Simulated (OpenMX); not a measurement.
CuO:

```
Cu O
1.0
     2.83633    0.00000    0.00000
    -1.41816    2.45633    0.00000
     0.00000    0.00000    2.76811
Cu O
1 1
Direct
  0.00000 0.00000 0.00000
  0.66667 0.33333 0.50000
```

Measurements of this composition are mostly on another form, of space group No. 15.

Base run:

```yaml
Program: OpenMX 3.8.5
Functional: PBE
Potentials_or_basis: OpenMX 2013 PBE set, Cu6.0H-s3p2d2f1, O6.0-s3p2d2, grid cutoff 500 Ry
k_mesh: 11 × 11 × 11
Occupations: fermi-dirac, width 0.05 eV
Spin: no spin polarisation
```

Its results: pressure 1.0 GPa; largest force 0.012 eV/Å.

Problem. The run is repeated on the same cell with these changes: potentials or basis from OpenMX 2013 PBE set, Cu6.0H-s3p2d2f1, O6.0-s3p2d2, grid cutoff 500 Ry to OpenMX 2013 PBE set, Cu6.0H-s2p2d1, O6.0-s2p2, grid cutoff 700 Ry; k mesh from 11 × 11 × 11 to 9 × 9 × 7. What comes out?

Solution. Pressure 3.1 GPa; largest force 0.011 eV/Å.

Caveats: the basis of atomic orbitals isn't converged, which shifts pressures, moduli and gaps; an odd number of electrons without spin polarisation forces a metal; a magnetic or distorted state may lie lower; the run has no spin polarisation; the transition metal has a single d function, too few for pressures, volumes and moments (some runs).

Wall-clock times with 2 atoms in the input: PBE single point, 74 s on one thread of Intel Xeon 6975P-C (Granite Rapids); PBE band structure, 2.9 min on one thread of Arm Neoverse V2. Launch command: `openmx CuO.dat -nt 1 > CuO.std`. The times give a sense of scale, and aren't a controlled comparison. The hosts were shared with other jobs.
